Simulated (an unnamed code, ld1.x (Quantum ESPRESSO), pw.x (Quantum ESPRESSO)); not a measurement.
## Equation-of-state test of one TM potential (Hf)

- Element: Hf (Z = 72)
- Generator: ld1.x (Quantum ESPRESSO) 7.5
- Type: norm-conserving Troullier–Martins (Kleinman–Bylander form)
- Functional: LDA (PW92)
- Relativity: scalar-relativistic
- Frozen core: [Xe] 4f14
- Valence charge: 4
- Reference configuration: 5d2 6s1.75 6p0 (charge +0.25)
- Partial waves: 6p (bound, empty): rc 3.15 bohr; 5d (bound): rc 2.50 bohr; 6s (bound): rc 2.20 bohr
- Local potential: the s channel
- Core correction: none

Atomic tests: cutoffs needed: 21 Ry and 30 Ry (the cutoffs (Ry, on a coarse ladder) from which the occupation-weighted sum of valence levels, in a spherical-Bessel basis at the reference potential, stays within 10 and 1 mRy of its value at 400 Ry); ghost test: no extra level below or beside the all-electron valence levels (p, d, s, f tested) (spherical-Bessel basis up to 400 Ry, 20 bohr box); largest excitation error: +81 meV (all-electron minus pseudo) for 5d2 6s0 6p0, out of 7 test configurations.

Crystal test: diamond Hf in pw.x 7.5, no spin, 8³ k-points, Fermi–Dirac smearing 0.01 Ry, cutoffs 40/160 Ry. The reference is all-electron LAPW (unnamed code) with the same functional, mesh and smearing; V0 and B0 come from Birch–Murnaghan fits to the pressures at five volumes. Errors are pseudo minus all-electron; Δ is the rms difference of the E(V) curves that follow from these fits, minima aligned, over ±6 % about the mean V0. Mesh and smearing are coarse, so the numbers serve the comparison and aren't converged zero-temperature values; the lattice is a test structure that the element need not adopt.

All-electron: a0 = 6.237 Å (V0 = 30.33 Å³/atom), B0 = 31.2 GPa.

Q: How far does the potential miss the all-electron equation of state?

A: mean pressure error (GPa): -1.38. The pressure does not cross zero within the volumes sampled, so no fit is given. The largest radius (3.15 bohr) exceeds half the bond length (2.55 bohr), so the spheres overlap, which is one possible source of error among others. This is a poor potential for the solid.

```tsv
V (Å³/atom)	P all-electron (GPa)	P pseudo (GPa)
28.827	1.72	-0.15
29.585	0.80	-0.76
30.344	-0.01	-1.34
31.103	-0.75	-1.89
31.861	-1.42	-2.43
```

Q: At the middle volume, how do free energy and pressure move when the wave cutoff is lowered (ecutrho kept at four times it)?

A:

```tsv
cutoff (Ry)	shift of F (meV/atom)	shift of P (GPa)
18	+391.9	-7.39
24	+53.5	-1.55
32	+3.2	+0.06
```

Input at the middle volume:

```
&control
  calculation='scf', prefix='x', pseudo_dir='./', outdir='./tmp', tstress=.true., disk_io='low'
/
&system
  ibrav=0, nat=2, ntyp=1, ecutwfc=40, ecutrho=160, nbnd=11,
  occupations='smearing', smearing='fd', degauss=0.01
/
&electrons
  conv_thr=1e-09, mixing_beta=0.4, electron_maxstep=70
/
ATOMIC_SPECIES
Hf 1.0 Hf.UPF
CELL_PARAMETERS angstrom
  0.00000000 3.11906393 3.11906393
  3.11906393 0.00000000 3.11906393
  3.11906393 3.11906393 0.00000000
ATOMIC_POSITIONS crystal
Hf 0.0000 0.0000 0.0000
Hf 0.2500 0.2500 0.2500
K_POINTS automatic
8 8 8 0 0 0
```

```bash
pw.x < Hf.scf.in > Hf.scf.out
```

Lines of the output:

```
Message from routine setup:
     using ibrav=0 with symmetry is DISCOURAGED, use correct ibrav instead
     lattice parameter (alat)  =       8.3356  a.u.
     unit-cell volume          =     409.5429 (a.u.)^3
     number of electrons       =         8.00
     number of Kohn-Sham states=           11
     kinetic-energy cutoff     =      40.0000  Ry
     charge density cutoff     =     160.0000  Ry
     scf convergence threshold =      1.0E-09
     Exchange-correlation= PW
     number of k points=    29  Fermi-Dirac smearing, width (Ry)=  0.0100
     iteration #  1     ecut=    40.00 Ry     beta= 0.40
     total energy              =     -12.02383544 Ry
     estimated scf accuracy    <       0.00698550 Ry
     iteration #  2     ecut=    40.00 Ry     beta= 0.40
     total energy              =     -12.02409675 Ry
     estimated scf accuracy    <       0.00186710 Ry
     iteration #  3     ecut=    40.00 Ry     beta= 0.40
     total energy              =     -12.02420101 Ry
     estimated scf accuracy    <       0.00021104 Ry
     iteration #  4     ecut=    40.00 Ry     beta= 0.40
     c_bands:  1 eigenvalues not converged
     total energy              =     -12.02422944 Ry
     estimated scf accuracy    <       0.00000168 Ry
     iteration #  5     ecut=    40.00 Ry     beta= 0.40
     total energy              =     -12.02423315 Ry
     estimated scf accuracy    <       0.00000024 Ry
     iteration #  6     ecut=    40.00 Ry     beta= 0.40
     total energy              =     -12.02423310 Ry
     estimated scf accuracy    <       0.00000021 Ry
     iteration #  7     ecut=    40.00 Ry     beta= 0.40
     the Fermi energy is     4.7391 ev
!    total energy              =     -12.02423313 Ry
     estimated scf accuracy    <          7.9E-10 Ry
     smearing contrib. (-TS)   =      -0.02096201 Ry
     The total energy is F=E-TS. E is the sum of the following terms:
     one-electron contribution =       6.06904524 Ry
     hartree contribution      =       0.62916580 Ry
     xc contribution           =      -4.07878337 Ry
     ewald contribution        =     -14.62269878 Ry
     convergence has been achieved in   7 iterations
          total   stress  (Ry/bohr**3)                   (kbar)     P=      -13.41
```

The run at the middle volume (29 k-points, 7 iterations) took about 7.9 s on one core of a shared host (Neoverse-V1, 32 threads, 247 GiB, load 25).
